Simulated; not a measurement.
Level of theory: DFT PBE, scalar-relativistic, plane waves, PAW. Settings: cutoff 420 eV, Γ-centred meshes spaced at most about 0.3 Å⁻¹, and about 0.25 Å⁻¹ or finer for metals (2π included), Gaussian smearing. No spin polarisation.

Energies over the elements count from the elements' standard structures at the same level, with no fitted energy shifts. The references include grey tin.

Temperature and zero-point effects are left out. The comparison covers the computed candidates alone. These runs have no spin–orbit coupling, which can matter for Te. The reference form of Te is held partly by dispersion forces, which this level lacks.

A search for Sn2Te gave 6 distinct relaxed structures. Coordination counts Te atoms around Sn (those within 1.25 times the shortest such distance or 1.15 times the sum of covalent radii, 1.27 where that leaves under three; the shortest distance is added where it exceeds 1.18 times the sum of covalent radii). Cells relaxed within their symmetry can be saddle points.

Question: Which structure of Sn2Te came out lowest?

Answer: The one with space group P-3m1 (No. 164), reached from: a cell proposed by chemical analogy. It has a = 4.521 Å, c = 16.110 Å, 31.7 Å³/atom, no gap on the mesh. Around Sn on its first site lie 3 Sn at 2.98 Å and 3 Sn at 3.17 Å; around Sn on its second site lie 3 Sn at 3.17 Å and 3 Te at 3.19 Å; Sn on its third site has 6 Te at 3.20 Å and 12 Sn at 4.52 Å; Te on a site of symmetry 3m is surrounded by 6 Sn at 3.19–3.20 Å; 1 more site not described. Its energy over the elements is −0.14 eV/atom. Whether it is stable depends on the other phases of the system, which aren't compared here. An observed structure of this formula, if there is one, may be missing.

```yaml
crystal:
  lattice:
    - [4.52128, 0.00000, 0.00000]
    - [-2.26064, 3.91555, 0.00000]
    - [0.00000, 0.00000, 16.10962]
  atoms:
    - { symbol: Sn, position: [0.33333, 0.66667, 0.45554] }
    - { symbol: Sn, position: [0.66667, 0.33333, 0.54446] }
    - { symbol: Sn, position: [0.00000, 0.00000, 0.34344] }
    - { symbol: Sn, position: [0.00000, 0.00000, 0.65656] }
    - { symbol: Sn, position: [0.66667, 0.33333, 0.88533] }
    - { symbol: Sn, position: [0.33333, 0.66667, 0.11467] }
    - { symbol: Te, position: [0.33333, 0.66667, 0.77063] }
    - { symbol: Te, position: [0.66667, 0.33333, 0.22937] }
    - { symbol: Te, position: [0.00000, 0.00000, 0.00000] }
```

Question: How much higher is the P-3m1 structure with 30.9 Å³/atom and coordination Sn 3 (reached from: a cell proposed by chemical analogy)?

Answer: 99 meV/atom. It has the anti-cadmium iodide type. It has no gap on its mesh.

Question: How much higher is the P6/mmm structure with 30.4 Å³/atom and coordination Sn 6 from 3.6 Å (reached from: AlB2 type (P6/mmm))?

Answer: 245 meV/atom. It has no gap on its mesh.

Some types were kept out of the candidates beforehand, so the set may lack a known form.
